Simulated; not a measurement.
Level of theory: DFT PBE, scalar-relativistic, plane waves, PAW. Cutoff 420 eV, Γ-centred 10×10×16 mesh (4-atom cell), Gaussian smearing of 0.10 eV, no spin polarisation.

Formation energies are uncorrected and refer to the elements' standard structures at the same level (O₂ as a molecule).

Q: Propose a candidate for a tetragonal metal with formula Zr₂CdO, with a formation energy near −0.27 eV/atom and a density near 7.22 g/cm³, in a cell of 4 atoms. Its symmetry should be P4/mmm (No. 123).

A: Zr₂CdO, space group P4/mmm (No. 123). Zr has 4 Cd at 2.87 Å, 4 O at 2.87 Å, 2 Zr at 2.96 Å and 4 Zr at 3.47 Å; Cd is surrounded by 8 Zr at 2.87 Å, 2 Cd at 2.96 Å and 4 O at 3.47 Å; O has 8 Zr at 2.87 Å, 2 O at 2.96 Å and 4 Cd at 3.47 Å.

Space group P4/mmm (No. 123). a = 4.913 Å, b = 4.913 Å, c = 2.962 Å, α = 90.00°, β = 90.00°, γ = 90.00°
```csv
atom,site,symmetry,x,y,z
Zr,2e,mmm.,0.0000,0.5000,0.5000
Cd,1c,4/mmm,0.5000,0.5000,0.0000
O,1a,4/mmm,0.0000,0.0000,0.0000
```

The volume per atom is 17.87 Å³. The density is 7.22 g/cm³ and the energy over the elements is −0.27 eV/atom. The gap on the 10×10×16 mesh of the 4-atom cell is 0 eV (a metal).

It was reached by relaxing an invented guess, and it needn't be the stable form of this composition. The answer needn't be unique; the calculation gave this one.

Symmetry constrained the relaxation, so the result can be a saddle point.

Wall-clock times with 4 atoms in the input, where recorded: PBE single point, 2.4 s; PBE cell relaxation (3 runs), 14 to 95 s each. They ran on one thread of Arm Neoverse V1. Launch command: `dft run input.yaml --threads 1 --pin off --max-ram 2048MiB --backend cpu --events-out ev --progress --plain --runs-dir out`. The times give a sense of scale, and aren't a controlled comparison. The hosts were shared with other jobs. The program was a development build.
